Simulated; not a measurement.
Ga4Bi3P as one 8-atom ordering (I-42m) on the zincblende lattice: a single-point calculation in a PAW code (HSE06). Cell and atoms come from a relaxation with r2SCAN.

```yaml
crystal:
  lattice:
    - [-3.0607783001, 3.0607783001, 6.0986522371]
    - [3.0607783001, -3.0607783001, 6.0986522371]
    - [3.0607783001, 3.0607783001, -6.0986522371]
  atoms:
    - { symbol: P, position: [0.0, 0.0, 0.0] }
    - { symbol: Ga, position: [0.6592573745, 0.6592573745, 0.5510875854] }
    - { symbol: Bi, position: [0.25, 0.75, 0.5] }
    - { symbol: Ga, position: [0.8918302109, 0.3407426255, 0.0] }
    - { symbol: Bi, position: [0.5, 0.5, 0.0] }
    - { symbol: Ga, position: [0.1081697891, 0.1081697891, 0.4489124146] }
    - { symbol: Bi, position: [0.75, 0.25, 0.5] }
    - { symbol: Ga, position: [0.3407426255, 0.8918302109, 0.0] }
kpoints:
  mp_grid: { grid: [4, 4, 4] }
  band_path:
    path:
      - [0.0, 0.0, 0.0]
      - [0.0, 0.0, 0.5]
      - [0.25, 0.25, 0.25]
      - [0.0, 0.5, 0.0]
      - [0.5, 0.5, -0.5]
      - [0.312970337, 0.687029663, -0.312970337]
      - [-0.312970337, 0.312970337, 0.312970337]
      - [-0.125940674, 0.125940674, 0.5]
      - [0.5, 0.5, -0.125940674]
    npoints: 1
hamiltonian:
  xc: hse06
scf:
  occupations: { method: fermi_dirac, width: 0.02 }
  n_extra_bands: 6
output:
  forces: true
  stress: true
  eigenvalues: true
  write_density: true
  write_potential: true
  elf: true
  volumetric_format: npy
```

Some lines of the output have been replaced by numbered gaps.
```
scf.n_extra_bands = 6 over 51 filled bands (N_el = 102.0): the run solves 57 bands
Pseudopotential: P, paw, valence charge 5, recommended cutoff 420 eV (normal)
Pseudopotential: Ga, paw, valence charge 13, recommended cutoff 420 eV (normal)
Pseudopotential: Bi, paw, valence charge 15, recommended cutoff 420 eV (normal)
Functional definition: HSE06
Crystal: 8 atoms, lattice volume = 228.538 Å³
[1]
Symmetry: 8 space group operations
Space group: I-42m (ITA 121)
k-points: 13 of 64 (time reversal used)
Exchange kernel: α = 0.2500, screened, ω = 0.2079 Å⁻¹, Wigner–Seitz truncation, v(0) = 1046.8517 eV·Å³, q-mesh 4×4×4
hybrid outer 1: dexx = +5.033e-2 eV, tail = 1.62e-4 eV
hybrid outer 2: dexx = +6.932e-6 eV, tail = 9.05e-8 eV, Δε = 3.28e-3 eV, ΔF = 3.47e-3 eV/Å
hybrid outer 3: dexx = +5.038e-9 eV, tail = 1.97e-10 eV, Δε = 5.44e-5 eV, ΔF = 1.84e-5 eV/Å
Free energy (F): -53091.723408 eV
Internal energy: -53091.722230 eV  (E = F + TS)
E sigma→0 (E₀):  -53091.722819 eV
Entropy (-TS):   -0.001178 eV (-0.147 meV/atom)
[2]
--- Forces (eV/Å), atoms counted from 1 ---
[3]
--- Stress (GPa, compression-positive) ---
        0.094233       0.000000       0.000000
        0.000000       0.094233       0.000000
        0.000000       0.000000       0.062811
  P = ⅓ Tr σ = 0.0838 GPa (0.838 kbar)
--- Band table (eV; the first three rows and the last of 13) ---
[4]
```

The rows of the band table are 0: (0, 0, 0) = Γ, 1: (0, 0, 1/4), 2: (0, 0, -1/2) = X, 12: (-1/2, -1/2, -1/2) = M.

Problem. Fill in the blanks. They hold the Fermi energy and the band table, the forces, cutoff and plane waves at Γ.

Solution.
```
[1]
Basis set: ecut = 420 eV, 4485 PW (Γ)
[2]
Fermi energy:    7.506024 eV
[3]
  atom   1  P       0.00000      0.00000      0.00000
  atom   2  Ga    -0.03522    -0.03522    -0.02453
  atom   3  Bi      0.00000      0.00000      0.00000
  atom   4  Ga      0.03522    -0.03522      0.02453
  atom   5  Bi      0.00000      0.00000      0.00000
  atom   6  Ga      0.03522      0.03522    -0.02453
  atom   7  Bi      0.00000      0.00000      0.00000
  atom   8  Ga    -0.03522      0.03522      0.02453
[4]
  k-point 0: bands = […, 4.2441, 4.8535, 4.8535, 6.9376, 7.4882, 7.4882, 7.4995, 8.9047, 8.9264, 10.9477, …]
  k-point 1: bands = […, 4.3452, 4.7726, 5.2225, 5.7707, 6.3424, 7.2542, 9.0105, 9.5228, 10.0920, 10.2410, …]
  k-point 2: bands = […, 5.3022, 5.7883, 6.2594, 6.6452, 6.6826, 6.7992, 7.9001, 8.0519, 9.5676, 10.2304, …]
  k-point 12: bands = […, 4.7574, 4.9970, 5.6533, 5.6533, 6.1387, 6.1387, 8.7501, 8.9409, 9.0338, 9.0629, …]
```
The trailing digits, and the zero of the energies, depend on the potentials and thresholds.

The HSE06 gap is direct at Γ: 0.01 eV. (A hybrid can keep a metallic filling that it started from; no other start was tried.) The gap is the least over the mesh and the extra points. The mean stress, +0.1 GPa, is small, and the program warns that its thresholds are loose for a hybrid's stress. The largest force is 0.06 eV/Å.

It took 2.5 min on 1 × NVIDIA H100 80GB HBM3 with 2 threads of AMD EPYC 7R13 Processor (Zen 3) (shared host), load about 2.3 per core; peak host memory 4.4 GiB.

No spin polarisation. The prototype was imposed, so other structures may be more stable.

Spin-orbit coupling is left out; in compounds of Pb, Bi, Tl or Hg it can lower a gap by up to about 1 eV, split its edges or invert the bands.
